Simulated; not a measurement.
**Polymorphs of Er2O**

The calculation used DFT PBE, scalar-relativistic, plane waves, PAW, and for the lanthanide a 4f-in-core norm-conserving potential. All cells share a 770 eV cutoff and Γ-centred k meshes spaced at most about 0.3 Å⁻¹ (about 0.25 or finer for metals, 2π included). No spin polarisation.

Formation energies are uncorrected and refer to the elements' standard structures at the same level (O₂ as a molecule).

Temperature and zero-point effects are left out. Only the structures computed here compete, so a lower one can exist.

Invented guesses were relaxed alike, and ends that match in structure were merged. ΔE counts from the first row. Coordination counts O atoms around Er (those within 1.25 times the shortest such distance or 1.15 times the sum of covalent radii, 1.27 where that leaves under three; the shortest distance is added where it exceeds 1.18 times the sum of covalent radii). The ends were matched against large subsets of the Crystallography Open Database and the Materials Project, so a missing match doesn't prove that a structure is unreported.

```tsv
#	reached from	type and space group	atoms	Å³/atom	coordination	ΔE (meV/atom)	gap on mesh (eV)	in databases
1	Ni2H type (P-3m1)	anti-cadmium iodide, P-3m1 (No. 164)	3	19.6	Er 3	0	0.00	no match
2	AuI2 type (P4_2/mmc)	P4_2/mmc (No. 131)	6	26.2	Er 2	61	0.00	no match
3	MgHg2 type (I4/mmm)	I4/mmm (No. 139)	3	18.4	Er 4	612	0.00	no match
4	random cell	P4/mmm (No. 123)	3	17.8	Er 4	807	0.00	no match
5	K2O type (Fm-3m)	anti-fluorite, Fm-3m (No. 225)	3	18.1	Er 4	935	0.00	no match
6	TmCo2 type (Fd-3m)	Fd-3m (No. 227)	6	24.5	Er 6 from 3.5 Å	2552	0.00	no match
```

The lowest: Space group P-3m1 (No. 164), trigonal, a = 3.472 Å, c = 5.622 Å. Around Er lie 3 O at 2.41 Å and 12 Er at 3.34–3.57 Å; O is surrounded by 6 Er at 2.41 Å. Its energy over the elements is −1.80 eV/atom. It lies below the elements, which doesn't yet make it stable against other compounds or structures. An observed structure of this formula, if there is one, may be missing.

```
CELL_PARAMETERS angstrom
3.47199 0.00000 0.00000
-1.73599 3.00683 0.00000
0.00000 0.00000 5.62215
ATOMIC_POSITIONS crystal
Er 0.33333 0.66667 0.23780
Er 0.66667 0.33333 0.76220
O 0.00000 0.00000 0.00000
```

The second: Space group P4_2/mmc (No. 131), tetragonal, a = 3.658 Å, c = 11.748 Å. Er has 2 O at 2.17 Å and 9 Er at 3.50–3.66 Å; O is surrounded by 4 Er at 2.17 Å. Counting O atoms around Er, the first has Er 3 and the second has Er 2. Shaken at random and relaxed again, row 1 came back. Cells without such a test can be saddle points.

```
Er O
1.0
     3.65762    0.00000    0.00000
     0.00000    3.65762    0.00000
     0.00000    0.00000   11.74779
Er O
4 2
Direct
  0.00000 0.50000 0.85009
  0.50000 0.00000 0.35009
  0.50000 0.00000 0.64991
  0.00000 0.50000 0.14991
  0.00000 0.00000 0.75000
  0.00000 0.00000 0.25000
```

Some types were kept out of the candidates beforehand, so the set may lack a known form.

The lanthanide is trivalent by construction, without f bands, f moments or other valences. The reference runs of the other elements, and any phases without the lanthanide, used 420 eV, which shifts energies against them by under 10 meV/atom. The lanthanide's reference is the lowest of its hcp, dhcp and fcc cells.
